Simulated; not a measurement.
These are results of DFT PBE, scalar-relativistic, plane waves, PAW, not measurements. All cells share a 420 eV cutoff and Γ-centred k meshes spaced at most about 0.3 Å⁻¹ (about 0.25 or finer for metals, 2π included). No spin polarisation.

Each guess is relaxed in cell and atoms at zero pressure, on a coarse mesh first where it starts far from rest and then on a converged one. The steps can't lower the symmetry of the start, but it can rise. Energies are static (0 K, no zero-point motion).

Two unrelaxed guesses for Mg3BeS:

A.

```yaml
crystal:
  lattice:
    - [4.14971, 0.00000, 0.00000]
    - [-2.07485, 3.59375, 0.00000]
    - [0.00000, 0.00000, 4.98048]
  atoms:
    - { symbol: Mg, position: [0.66667, 0.33333, 0.24892] }
    - { symbol: Mg, position: [0.66667, 0.33333, 0.75108] }
    - { symbol: Mg, position: [0.00000, 0.00000, 0.00000] }
    - { symbol: Be, position: [0.33333, 0.66667, 0.00000] }
    - { symbol: S, position: [0.00000, 0.00000, 0.50000] }
```

B.

```yaml
crystal:
  lattice:
    - [3.68896, 0.00000, 0.00000]
    - [0.00000, 3.68896, 0.00000]
    - [0.00000, 0.00000, 6.35579]
  atoms:
    - { symbol: Mg, position: [0.50000, 0.00000, 0.79400] }
    - { symbol: Mg, position: [0.00000, 0.50000, 0.79400] }
    - { symbol: Mg, position: [0.50000, 0.50000, 0.80941] }
    - { symbol: Be, position: [0.50000, 0.50000, 0.34892] }
    - { symbol: S, position: [0.50000, 0.50000, 0.06591] }
```

Problem. Where do they end, and which end is lower?

Solution. A ends lower, by 241 meV/atom. A: P-6m2 at 14.9 Å³/atom → P-6m2 at 19.5 Å³/atom; B: P4mm at 17.3 Å³/atom → P4mm at 29.8 Å³/atom. Counting Be or Mg atoms around S (for each partner element, those within 1.25 times its shortest distance or 1.15 times the sum of covalent radii, where it is the nearest in units of that sum or under 1.3; a plus sign parts groups by distance over the sum of covalent radii), the end of A has S 6 and the end of B has S 1+4. End of A. Conventional cell: a = 3.952 Å, c = 7.211 Å. Around Mg on a site of symmetry 3m lie 3 S at 2.75 Å, 4 Mg at 3.08 Å and 3 Be at 3.08 Å; Be has 3 Mg at 2.28 Å and 6 Mg at 3.08 Å; around S lie 6 Mg at 2.75 Å; 1 more site not described. End of B. Conventional cell: a = 4.191 Å, c = 8.472 Å. Around Mg on a site of symmetry 2mm lie 2 S at 2.70 Å, 4 Mg at 2.96 Å and 2 Mg at 3.15 Å; around Be lie 1 S at 1.94 Å and 1 Mg at 2.47 Å; around S lie 1 Be at 1.94 Å and 4 Mg at 2.70 Å; 1 more site not described.

Ends held by symmetry can be saddle points. Neither end is the lowest form computed: that has space group P-31m (No. 162) and lies 91 meV/atom below the better end. Some candidate types were left out of the draw beforehand, so a known form may be missing.
